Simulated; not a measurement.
Theory: DFT PBE, scalar-relativistic, plane waves, PAW. Settings: cutoff 420 eV, Γ-centred meshes spaced at most about 0.3 Å⁻¹, and about 0.25 Å⁻¹ or finer for metals (2π included), Gaussian smearing. Cells run with spin keep no moment; the others have no spin polarisation.

All energies are static (0 K, no zero-point motion).

Two forms of B2Ru3 were relaxed alike.

1.

```xyz
5
Lattice="4.6698 0.0000 0.0000 0.0000 4.6698 0.0000 0.0000 0.0000 3.0543" Properties=species:S:1:pos:R:3 pbc="T T T"
B     2.3349    2.3349    0.7602
B     2.3349    2.3349    2.2941
Ru    0.0000    0.0000    0.0000
Ru    0.0000    2.3349    0.0000
Ru    2.3349    0.0000    0.0000
```

2.

```xyz
5
Lattice="4.0273 0.0000 0.0000 0.0000 4.0273 0.0000 0.0000 0.0000 4.1086" Properties=species:S:1:pos:R:3 pbc="T T T"
B     0.0000    2.0136    2.0543
B     2.0136    0.0000    2.0543
Ru    0.0000    2.0136    0.0000
Ru    2.0136    0.0000    0.0000
Ru    0.0000    0.0000    2.0543
```

Task: Which would you expect to be lower, and how large is the difference?

Result: Cell 2 is lower, by 0.39 eV/atom. Cell 1 has space group P4/mmm (No. 123), 13.3 Å³/atom and no gap on its mesh; cell 2 has space group P4/mmm (No. 123), 13.3 Å³/atom and no gap. Counting B atoms around Ru (those within 1.25 times the shortest such distance or 1.15 times the sum of covalent radii, 1.27 where that leaves under three; a plus sign parts nearer from farther groups; the shortest distance is added where it exceeds 1.18 times the sum of covalent radii; a slash parts the counts of unlike sites), cell 1 has Ru 4/8+8 from 3.4 Å and cell 2 has Ru 2/4. Cell 1 holds B–B chains (shortest 1.52 Å); in cell 2 the shortest B–B distance is 2.85 Å. Even the lower one lies +0.60 eV/atom against the reference forms of the elements (uncorrected), so neither is stable at this level. In cell 1, B has 2 B at 1.52–1.53 Å and 4 Ru at 2.46 Å; around Ru on a site of symmetry 4/mmm lie 4 Ru at 2.33 Å; around Ru on a site of symmetry mmm lie 2 Ru at 2.33 Å and 4 B at 2.46 Å. In cell 2, B has 4 Ru at 2.01–2.05 Å; Ru on a site of symmetry mmm has 2 B at 2.05 Å; Ru on a site of symmetry 4/mmm is surrounded by 4 B at 2.01 Å. Both come from invented guesses. The lowest form computed isn't among them: it has space group P-3m1 (No. 164), 11.1 Å³/atom and lies 0.60 eV/atom below the best shown.

Cells relaxed within their symmetry can be saddle points. Some types were kept out of the candidates beforehand, so the set may lack a known form.
